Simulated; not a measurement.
The calculation used DFT PBE, scalar-relativistic, plane waves, PAW. All cells share a 420 eV cutoff and Γ-centred k meshes spaced about 0.3 Å⁻¹ or finer (0.25 for metals, 2π included). No spin polarisation.

Relaxed forms of Rb₃YP₂:

Cell 1.

Space group P-3m1 (No. 164). a = 4.440 Å, b = 4.440 Å, c = 16.159 Å, α = 90.00°, β = 90.00°, γ = 120.00°
```csv
atom,site,symmetry,x,y,z
Rb,1b,-3m.,0.0000,0.0000,0.5000
Rb,2d,3m.,0.3333,0.6667,0.7895
Y,1a,-3m.,0.0000,0.0000,0.0000
P,2d,3m.,0.3333,0.6667,0.0811
```

Cell 2.

Space group Ibam (No. 72). a = 7.801 Å, b = 15.362 Å, c = 7.468 Å, α = 90.00°, β = 90.00°, γ = 90.00°
```json
{"atom": "Rb", "site": "4b", "symmetry": "222", "x": "0.5000", "y": "0.0000", "z": "0.7500"}
{"atom": "Rb", "site": "8g", "symmetry": ".2.", "x": "0.5000", "y": "0.7605", "z": "0.7500"}
{"atom": "Y", "site": "4a", "symmetry": "222", "x": "0.0000", "y": "0.0000", "z": "0.7500"}
{"atom": "P", "site": "8j", "symmetry": "..m", "x": "0.8164", "y": "0.9009", "z": "0.0000"}
```

Question: Order them by Kohn–Sham gap, widest first, and say which is lowest in energy.

Answer: Gaps on the mesh: 0.98 eV for cell 2, none for cell 1. Lowest in energy is cell 2; cell 1 lies 193 meV/atom higher. The lowest form also has the widest gap. Counting P atoms around Rb and Y (those within 1.25 times the shortest such distance or 1.15 times the sum of covalent radii, 1.27 where that leaves under three; a plus sign parts nearer from farther groups; the shortest distance is added where it exceeds 1.18 times the sum of covalent radii; a slash parts the counts of unlike sites): cell 1 (P-3m1, 46.0 Å³/atom) has Rb 3/6 from 7.2 Å, Y 6; cell 2 (Ibam, 37.3 Å³/atom) has Rb 2+2/4, Y 4.

Gaps are read on each cell's k mesh and can be smaller between its points; Kohn–Sham gaps at this level usually fall short of measured ones, and a small gap can close altogether. With atoms moved at random, cell 2 came back. Cell 1 had no clear such test and can be a saddle point. Some candidate types were left out of the draw beforehand, so a known form may be missing.

Run times: of two of the runs behind this (PBE cell relaxation; inputs of 6 to 12 atoms), the shorter took 2 min of wall time and the longer 6.4 min, on one thread of Arm Neoverse V2. Launch command: `dft run input.yaml --threads 1 --pin off --max-ram 2560MiB --backend cpu --events-out ev --progress --plain --runs-dir out`. The hosts were shared, and the program was a development build.
